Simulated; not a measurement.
Computed with DFT PBE, scalar-relativistic, plane waves, PAW. The screen uses 420 eV, coarse Γ-centred meshes (up to 0.6 Å⁻¹ on the start cell), Gaussian smearing of 0.15 eV, tolerances of 0.08 eV/Å and 0.8 GPa and 16 steps at most, with the symmetry of each start kept. Magnetic atoms start with parallel moments. Energies are free energies per atom, good to about 0.1 eV/atom between metallic cells, end volumes are rough, and groups of ends are read at 0.1 Å.

Two unrelaxed guesses for NaMnCl₃:

A.

```yaml
crystal:
  lattice:
    - [2.20729, -3.94950, 0.00000]
    - [2.20729, 3.94950, 0.00000]
    - [0.00000, 0.00000, 7.89584]
  atoms:
    - { symbol: Na, position: [0.50000, 0.50000, 0.50000] }
    - { symbol: Mn, position: [0.00000, 0.00000, 0.00000] }
    - { symbol: Cl, position: [0.00000, 0.00000, 0.75934] }
    - { symbol: Cl, position: [0.00000, 0.00000, 0.24066] }
    - { symbol: Cl, position: [0.00000, 0.00000, 0.50000] }
```

B.

```yaml
crystal:
  lattice:
    - [6.87027, 0.00000, 0.00000]
    - [0.00000, 6.87027, 0.00000]
    - [0.00000, 0.00000, 4.95278]
  atoms:
    - { symbol: Na, position: [0.00000, 0.50000, 0.50000] }
    - { symbol: Na, position: [0.50000, 0.00000, 0.50000] }
    - { symbol: Mn, position: [0.50000, 0.50000, 0.00000] }
    - { symbol: Mn, position: [0.00000, 0.00000, 0.00000] }
    - { symbol: Cl, position: [0.80110, 0.69890, 0.00000] }
    - { symbol: Cl, position: [0.69890, 0.19890, 0.00000] }
    - { symbol: Cl, position: [0.30110, 0.80110, 0.00000] }
    - { symbol: Cl, position: [0.19890, 0.30110, 0.00000] }
    - { symbol: Cl, position: [0.00000, 0.00000, 0.50000] }
    - { symbol: Cl, position: [0.50000, 0.50000, 0.50000] }
```

Question: Compare their energies before and after the relaxation.

Answer: As given, B is lower by 2.05 eV/atom. Relaxed, B is lower by 0.32 eV/atom, so the order holds. A goes from Cmmm at 27.5 Å³/atom to Cmmm at 36.2 Å³/atom and gains 1.75 eV/atom. B goes from P4/mbm at 23.4 Å³/atom to P4/mbm at 23.9 Å³/atom and gains 0.02 eV/atom. The closest pair in A goes from Mn–Cl at 1.90 Å to Mn–Cl at 2.14 Å. The closest pair in B goes from Mn–Cl at 2.48 Å to Mn–Cl at 2.50 Å. At the end: counting Cl atoms around Mn and Na (those within 1.25 times the shortest such distance or 1.15 times the sum of covalent radii; a plus sign parts nearer from farther groups), A has Na 4, Mn 2 and B has Na 4+4, Mn 6.

Weakly bound directions are ill-defined at this level, which has no dispersion term (Cmmm), and this can change margins and order among such cells. No Hubbard U is applied to the 3d shell of Mn. Other magnetic orders may lie lower.

Of two of the runs behind this (PBE cell relaxation; inputs of 5 to 10 atoms), the shorter took 58 s of wall time and the longer 1.9 min, on one thread of Arm Neoverse V1. Launch command: `dft run input.yaml --threads 1 --pin off --max-ram 2560MiB --backend cpu --events-out ev --progress --plain --runs-dir out`. The hosts were shared, so the times are rough. The program was a development build.
